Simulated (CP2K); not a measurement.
The system is PdAu.

```
CELL_PARAMETERS angstrom
3.79207 0.00000 0.00000
1.89604 3.28403 0.00000
1.89604 1.09468 3.09621
ATOMIC_POSITIONS crystal
Pd 0.00000 0.00000 0.00000
Au 0.50000 0.50000 0.50000
```

The cell was built by a generator and needn't be a form met in nature.

Base run:

| Quantity | Value |
| --- | --- |
| Program | CP2K 2026.2 |
| Functional | PBE |
| Potentials or basis | POTENTIAL_UZH Pd GTH-PBE-q18, Au GTH-PBE-q11; TZVP-MOLOPT-PBE-GTH basis |
| Density cutoff | 10204 eV |
| k mesh | 9 × 9 × 9 |
| Occupations | fermi-dirac, width 0.05 eV |
| Spin | no spin polarisation |

Its results: band gap on the k mesh none (metal or under the smearing width); pressure 2.7 GPa.

Task: The run is repeated on the same cell with these changes: functional from PBE to WC. What comes out?

Result: Band gap on the k mesh none (metal or under the smearing width); pressure -2.9 GPa.

WC binds more tightly than PBE, so the same cell stands under less pressure.

Caveats: the basis of atomic orbitals isn't converged, which shifts pressures, moduli and gaps; the potentials were made for another functional, which shifts forces and pressure (some runs).

Wall time of the runs with 2 atoms in the input: WC single point, 2.1 min; PBE single point, 2.2 min. They ran on one thread of Arm Neoverse V1. Launch command: `OMP_NUM_THREADS=1 cp2k.psmp -i pdau_scf.inp -o pdau_scf.out`. Each time covers all that its run computed. The hosts were shared with other jobs.
